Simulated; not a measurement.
What DFT gives for BaReGeH

```xyz
4
Lattice="2.1370 3.7013 0.0000 -2.1370 3.7013 0.0000 0.0000 0.0000 5.1309" Properties=species:S:1:pos:R:3 pbc="T T T"
Ba    0.0000    0.0000    0.0000
Re    0.0000    4.9351    2.7681
Ge    0.0000    2.4675    2.3351
H     0.0000    4.9351    4.4654
```

Single point with PBE, no spin polarisation. Cutoff 420 eV, PAW datasets, 9×9×7 Γ-centred k mesh, gaussian filling (width 0.1413 eV).

**Question.** Which atom feels the largest force, and which way?

**Answer.** The largest is on Re2: 1.16 eV/Å, components (0.00, 0.00, -1.16). It makes 180° with the line to a nearest neighbour, H4 at 1.70 Å, pointing away from it.

**Question.** What do density and ELF say about some of the short contacts?

**Answer.** Re–H at 1.70 Å: least valence density 0.83 e/Å³ and ELF 0.47 there. Ge–Re at 2.51 Å: least valence density 0.53 e/Å³ and ELF 0.54 there. Ba–H at 2.56 Å: least valence density 0.09 e/Å³ and ELF 0.12 there. These are pseudo-fields; inside the PAW spheres they differ from the all-electron ones.

**Question.** Which element gives electrons and which takes them?

**Answer.** Bader charges in e: Ba +1.20, Re -0.29, Ge -0.44, H -0.47. In the mean Ba gives up most and H takes most.

**Question.** What happens at the Fermi level?

**Answer.** It is a metal, with about 1.4 states/eV a cell as the mean within 0.25 eV of the Fermi level, mostly Re d (62 %).

**Question.** What does the stress say?

**Answer.** The pressure is 1.8 GPa (compression positive), so with the atoms held at these fractions the cell would first expand; the forces are large, so a full relaxation may end otherwise.

Origin: a known structure type with other elements, at an estimated volume, so it need not be a known compound.

Timing: the run behind this (4 atoms in its input) took 58 s of wall time on one thread (processor not recorded). The program was a development build.
